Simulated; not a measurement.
## Al started on a Li site next to a Li vacancy in rocksalt LiF, 63 atoms, charge −1

All numbers come from an electronic-structure code (PAW, plane waves, no spin–orbit coupling) at the single k point (¼, ¼, ¼) without its symmetry partners. The atoms were relaxed with PBEsol in a fixed cell; other functionals are single points on those atoms unless said otherwise. The valence top and gap of the host come from its small cell on a dense mesh, with the band extrema sought between the mesh points, lined up by the mean potential, PBEsol gap 9.05 eV, HSE06 gap 11.54 eV. The charge correction uses an assumed dielectric constant of 9.0.

Cell: a = 8.015 Å, b = 8.015 Å, c = 8.015 Å, α = 90.00°, β = 90.00°, γ = 90.00°.

Nearest atoms after relaxation, from the placed atom (for vacancies from the middle of the vacant sites): F at 1.92 Å, F at 1.92 Å, F at 1.96 Å, F at 2.55 Å, F at 2.55 Å, F at 2.59 Å, Li at 2.73 Å, Li at 2.73 Å.

Chemical potentials μ are those of reference phases of the elements at zero temperature by the same functional (the usual solids, diamond for C, grey Sn, and the molecules H2, N2, O2, F2, Cl2, Br2 and S8).

| functional | E(defect) − E(host) − Σ nμ + q·E_VBM (eV) | monopole (eV) | alignment (eV) | formation energy at E_F = VBM (eV) | moment (μB) | wall time, shared host |
| --- | --- | --- | --- | --- | --- | --- |
| PBEsol | 12.49 | 0.28 | -0.04 | 12.73 | 0 (no spin) | 79 s on 7 threads of Neoverse-V2 (relaxation) |
| HSE06 | 14.50 | 0.28 | -0.05 | 14.73 | 0 (no spin) | 79 s on 7 threads of Neoverse-V2 |

**Question.** How does the monopole term follow by hand for this cubic cell?

**Answer.** q²·α·e²/(4πε₀)/(2εL) with the Madelung constant α = 2.837 and e²/4πε₀ = 14.40 eV·Å: 1 × 2.837 × 14.40 / (2 × 9.0 × 8.015) = 0.28 eV.

HSE06 one-electron levels near the gap (the ten most localised at most), from the host's valence top, not corrected for the charge's images:

```
level (eV)  spin  filling  atoms sharing it  element of the atom with most weight
      6.77  both     2.00               4.2                                    Al
     11.26  both     0.00               8.6                                    Al
     11.80  both     0.00              11.9                                    Al
```

All elements are taken at their own reference at once; growth conditions shift these energies, within the limits that competing phases set.

One k point and a cell of this size can leave errors of several tenths of an eV in such numbers.
